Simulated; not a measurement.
Computed with DFT PBE, scalar-relativistic, plane waves, PAW. All cells share a 420 eV cutoff and Γ-centred k meshes spaced at most about 0.3 Å⁻¹ (about 0.25 or finer for metals, 2π included). No spin polarisation.

All energies are static (0 K, no zero-point motion).

Two relaxed structures of InTe₄W:

A.

```
In Te W
1.0
     3.25976    0.00000    0.00000
     0.00000    3.25976    0.00000
     0.00000    0.00000   16.40578
In Te W
1 4 1
Direct
  0.00000 0.00000 0.00000
  0.50000 0.50000 0.16895
  0.00000 0.00000 0.60369
  0.00000 0.00000 0.39631
  0.50000 0.50000 0.83105
  0.50000 0.50000 0.50000
```

B.

```
In Te W
1.0
     4.76396    0.00000    0.00000
     0.00000    4.76396    0.00000
     0.00000    0.00000    7.67280
In Te W
1 4 1
Direct
  0.00000 0.00000 0.00000
  0.50000 0.00000 0.71096
  0.00000 0.50000 0.28904
  0.50000 0.00000 0.28904
  0.00000 0.50000 0.71096
  0.50000 0.50000 0.50000
```

Question: Which would you expect to be lower, and how large is the difference?

Answer: A is lower, by 131 meV/atom. A has space group P4/mmm (No. 123), 29.1 Å³/atom and no gap on its mesh; B has In and W ordered on fluorite sites, space group P4/mmm (No. 123), 29.0 Å³/atom and no gap. Counting Te atoms around In and W (those within 1.25 times the shortest such distance or 1.15 times the sum of covalent radii, 1.27 where that leaves under three; the shortest distance is added where it exceeds 1.18 times the sum of covalent radii), A has In 8 from 3.6 Å, W 8 and B has In 8, W 8. Even the lower one lies +0.11 eV/atom against the reference forms of the elements (uncorrected), so neither is stable at this level. In A, In is surrounded by 4 In at 3.26 Å and 8 Te at 3.60 Å; Te on its first site has 4 Te at 3.26 Å and 4 In at 3.60 Å; W has 8 Te at 2.86 Å and 4 W at 3.26 Å; 1 more site not described. In B, around In lie 8 Te at 3.25 Å; around Te lie 2 W at 2.88 Å, 5 Te at 3.24–3.37 Å and 2 In at 3.25 Å; W has 8 Te at 2.88 Å. Both come from invented guesses.

Weakly bound directions are ill-defined at this level, which has no dispersion term (P4/mmm at 29.1 Å³/atom), and this can change margins and order among such cells. Spin–orbit coupling, which can matter for Te and W, is left out. Cells relaxed within their symmetry can be saddle points.
